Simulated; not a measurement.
# Nb started on a Cd site in chalcopyrite CdSiP2, 64 atoms, charge +3

All numbers below come from DFT, PBEsol, PAW, plane waves.

Command:

```sh
dft run in.yaml --threads 8 --pin off --max-ram 118750MiB --runs-dir r --events-out ev --progress --plain --backend cuda --devices 0,
```

The input less its lattice and atoms:

```yaml
crystal:
  symmetry: { detect: false }
kpoints:
  mp_grid: { grid: [1, 1, 1], shift: [0.25, 0.25, 0.25] }
hamiltonian:
  xc: pbesol
total_charge: 3
scf:
  occupations: { method: fermi_dirac, width: 0.01 }
relax:
  f_tol: 0.03
  max_steps: 80
  escape_saddle: false
  adjacent_minimum: "off"
output:
  forces: true
  eigenvalues: true
  populations: true
  charged_corrections: { epsilon: 10 }
```

Start:

```
Cd Nb Si P
1.0
    11.28946   -0.00006   -0.00003
    -0.00006   11.28946   -0.00003
    -0.00003   -0.00003   10.50063
Cd Nb Si P
15 1 16 32
Direct
  0.00097 0.00208 0.99684
  0.00004 0.49917 0.99878
  0.50273 0.99941 0.99713
  0.49691 0.50180 0.00224
  0.00036 0.25027 0.25295
  0.00132 0.75322 0.25083
  0.49873 0.75144 0.25064
  0.25150 0.99961 0.75124
  0.24882 0.50039 0.74831
  0.75168 0.99763 0.74950
  0.74973 0.50030 0.74904
  0.24944 0.24726 0.49721
  0.24950 0.75187 0.50061
  0.74932 0.24861 0.49931
  0.75145 0.74975 0.49794
  0.50077 0.24948 0.25074
  0.00429 0.00227 0.49773
  0.00154 0.49925 0.49705
  0.50172 0.99852 0.49769
  0.50065 0.50073 0.50035
  0.24738 0.00232 0.24613
  0.24922 0.50288 0.24925
  0.75317 0.99926 0.24767
  0.74806 0.49803 0.25332
  0.24724 0.24972 0.99838
  0.24633 0.75009 0.99982
  0.74890 0.25165 0.99796
  0.75109 0.74624 0.99976
  0.99722 0.25250 0.74933
  0.99788 0.74980 0.75046
  0.49816 0.24703 0.74895
  0.50062 0.75090 0.74948
  0.14780 0.12377 0.12322
  0.14567 0.62487 0.12712
  0.64552 0.12585 0.12518
  0.64420 0.62477 0.12347
  0.10340 0.12678 0.62681
  0.10619 0.62371 0.62728
  0.60186 0.12705 0.62376
  0.60541 0.62244 0.62623
  0.35223 0.37949 0.12650
  0.35609 0.87530 0.12332
  0.85282 0.37633 0.12659
  0.85318 0.87648 0.12543
  0.37601 0.10759 0.37668
  0.37717 0.60346 0.37289
  0.87527 0.10450 0.37394
  0.87644 0.60495 0.37530
  0.12258 0.39413 0.37669
  0.12464 0.89497 0.37372
  0.62452 0.39157 0.37477
  0.62388 0.89525 0.37314
  0.12476 0.35398 0.87711
  0.12230 0.85565 0.87488
  0.62295 0.35656 0.87292
  0.62614 0.85543 0.87343
  0.39800 0.37670 0.62712
  0.39666 0.87444 0.62550
  0.89864 0.37999 0.62277
  0.89770 0.87398 0.62620
  0.37219 0.14779 0.87712
  0.37545 0.64755 0.87735
  0.87427 0.14465 0.87328
  0.87613 0.64887 0.87361
```

Steps:

```tsv
step	energy less the first (eV)	largest force component (eV/Å)
start	0.000	1.409
1	-0.848	0.528
2	-0.992	0.118
3	-1.002	0.034
4	-1.005	0.026
```

A structure on the way, about -0.85 eV from the start:

```
Cd Nb Si P
1.0
    11.28946   -0.00006   -0.00003
    -0.00006   11.28946   -0.00003
    -0.00003   -0.00003   10.50063
Cd Nb Si P
15 1 16 32
Direct
  0.99938 0.00074 0.99701
  0.00132 0.50055 0.99889
  0.50075 0.00075 0.00272
  0.49979 0.49785 0.00279
  0.00041 0.25066 0.25177
  0.00050 0.75304 0.25011
  0.49919 0.75134 0.25174
  0.25122 0.99886 0.75331
  0.24852 0.50097 0.74892
  0.75211 0.99896 0.74875
  0.75013 0.50075 0.75014
  0.25303 0.25074 0.49765
  0.24871 0.75248 0.50332
  0.74784 0.25096 0.49927
  0.75207 0.74964 0.50075
  0.49375 0.24884 0.24822
  0.00254 0.00231 0.49898
  0.00088 0.49927 0.49683
  0.50488 0.99979 0.50099
  0.49534 0.50005 0.50212
  0.24857 0.00148 0.24227
  0.25188 0.50214 0.25217
  0.75076 0.00075 0.25305
  0.74981 0.49806 0.24486
  0.24981 0.24666 0.99736
  0.24927 0.74885 0.99873
  0.74983 0.25532 0.99737
  0.75044 0.74863 0.00051
  0.00029 0.25053 0.74749
  0.99823 0.75011 0.74975
  0.49955 0.24973 0.74781
  0.49957 0.75086 0.74919
  0.14402 0.12615 0.12356
  0.14716 0.62366 0.12661
  0.64371 0.13593 0.13391
  0.64324 0.62610 0.12425
  0.10768 0.12536 0.62438
  0.10307 0.62426 0.62468
  0.60569 0.12540 0.62696
  0.60426 0.62391 0.62326
  0.35669 0.36884 0.13380
  0.35478 0.87291 0.12356
  0.85683 0.37440 0.12368
  0.85126 0.87827 0.12584
  0.38071 0.10528 0.36996
  0.37430 0.60623 0.37711
  0.87452 0.10617 0.37601
  0.87315 0.60189 0.37304
  0.12568 0.39492 0.37506
  0.12693 0.89902 0.37437
  0.61540 0.39386 0.36376
  0.62515 0.89467 0.37638
  0.12580 0.35313 0.87577
  0.12373 0.85280 0.87467
  0.62322 0.35574 0.87229
  0.62525 0.85508 0.87452
  0.39325 0.37485 0.62659
  0.39593 0.87657 0.62514
  0.89602 0.37690 0.62261
  0.89757 0.87464 0.62381
  0.37705 0.14578 0.87557
  0.37581 0.64382 0.87563
  0.87362 0.14709 0.87312
  0.87499 0.64705 0.87511
```

End:

```
Cd Nb Si P
1.0
    11.28946   -0.00006   -0.00003
    -0.00006   11.28946   -0.00003
    -0.00003   -0.00003   10.50063
Cd Nb Si P
15 1 16 32
Direct
  0.99870 0.99845 0.99813
  0.00171 0.50283 0.99911
  0.49989 0.00242 0.00650
  0.50378 0.49754 0.00153
  0.00141 0.25053 0.24988
  0.99837 0.75136 0.24962
  0.50006 0.75014 0.25266
  0.24978 0.00026 0.75272
  0.24889 0.50192 0.75074
  0.75138 0.99869 0.75009
  0.75297 0.50284 0.74992
  0.25265 0.25241 0.49721
  0.24723 0.75421 0.50439
  0.74791 0.24952 0.50010
  0.75327 0.74925 0.50215
  0.49374 0.24552 0.24665
  0.00086 0.00178 0.49878
  0.00070 0.50092 0.49715
  0.50567 0.99760 0.50438
  0.49408 0.50092 0.50428
  0.24568 0.99858 0.24303
  0.25003 0.50612 0.25545
  0.75083 0.99870 0.25592
  0.75232 0.49887 0.24314
  0.24837 0.24590 0.99541
  0.25020 0.74969 0.99926
  0.75342 0.25672 0.99146
  0.74985 0.75034 0.00055
  0.00122 0.25055 0.74616
  0.00064 0.75059 0.74901
  0.49991 0.25018 0.74913
  0.50018 0.75012 0.75170
  0.14341 0.12482 0.12197
  0.14646 0.62492 0.12563
  0.64857 0.13986 0.13483
  0.64478 0.62566 0.12592
  0.10757 0.12530 0.62208
  0.10274 0.62396 0.62410
  0.60531 0.12504 0.62638
  0.60494 0.62447 0.62411
  0.35386 0.36866 0.13170
  0.35386 0.87280 0.12529
  0.85642 0.37365 0.12180
  0.85132 0.87733 0.12440
  0.38132 0.10068 0.36839
  0.37379 0.60746 0.37930
  0.87521 0.10636 0.37437
  0.87163 0.60114 0.37319
  0.12563 0.39599 0.37322
  0.12480 0.89765 0.37439
  0.60909 0.39261 0.35915
  0.62568 0.89395 0.37700
  0.12422 0.35481 0.87422
  0.12487 0.85298 0.87437
  0.62485 0.35613 0.86951
  0.62470 0.85615 0.87756
  0.39396 0.37455 0.62765
  0.39541 0.87594 0.62701
  0.89502 0.37645 0.62133
  0.89776 0.87609 0.62423
  0.37739 0.14512 0.87559
  0.37582 0.64305 0.87744
  0.87562 0.14543 0.87204
  0.87511 0.64783 0.87557
```

The calculation finished and met its thresholds.

Time: 7 s of wall time on one NVIDIA GB300 with 8 processor threads, on a host shared with other runs; peak host memory 2.1 GiB.

(1) How much energy did the relaxation gain, and which atom moved most?

The run had no spin, and a state with a moment may lie lower. The one k point has no symmetry partners, which can distort the end along one axis.

## Answers

(1) 1.01 eV in 4 steps, from a start with small random displacements; atom 51 (P) moved 0.24 Å, the median atom 0.05 Å (drift of the whole cell removed).
